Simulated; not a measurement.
**Structures of Hf3S: which is lowest?**

Plane-wave DFT with scalar-relativistic PAW potentials, cutoff 420 eV, Γ-centred meshes chosen by cell and gap, Gaussian smearing with energies taken to zero width. Every cell was relaxed (cell and atoms) in a run of its own, within the symmetry of its start. Functional: PBE.

Relaxed structures (starts from databases or built by putting these elements on another compound's sites):
A. R-3c, 8 atoms in the computed cell, a = 5.857 Å, c = 16.855 Å; sites (symmetry × multiplicity) Hf .2 × 18, S -3. × 6; start: built
B. P6_3/mmc, 8 atoms in the computed cell, a = 5.933 Å, c = 5.126 Å; sites (symmetry × multiplicity) Hf mm2 × 6, S -6m2 × 2; start: built
C. Pm-3n, 8 atoms in the computed cell, a = 5.389 Å; sites (symmetry × multiplicity) Hf -4m.2 × 6, S m-3. × 2; start: built

Rank them by energy. Could pressure change the order?

| structure | group | E − E(lowest) (meV/atom) | V (Å³/atom) | gap on mesh (eV) |
| --- | --- | --- | --- | --- |
| A | R-3c | 0.0 | 20.86 | 0.00 |
| C | Pm-3n | 515 | 19.56 | 0.00 |
| B | P6_3/mmc | 587 | 19.53 | 0.00 |

A is lowest, 515 meV/atom under C. C is denser by 1.30 Å³/atom, so pressure favours it: ΔE/ΔV, with ΔE in eV and 1 eV/Å³ = 160.2 GPa, gives about 63 GPa for equal enthalpy if both cells were rigid; at such pressures compression changes ΔV much, so this is a scale only. Other structures may lie lower than all of these, and vibrations aren't counted.

Spin-orbit coupling is left out, which matters for the bands of heavy elements.

Cost: 3 timed runs behind this (PBE cell relaxation; inputs of 8 atoms) needed 3.2 to 21 min of wall time each, on one thread of Arm Neoverse V2. Launch command: `dft run input.yaml --threads 1 --pin off --max-ram 2560MiB --backend cpu --events-out ev --progress --plain --runs-dir out`. The hosts were shared, so the times are rough. The program was a development build.
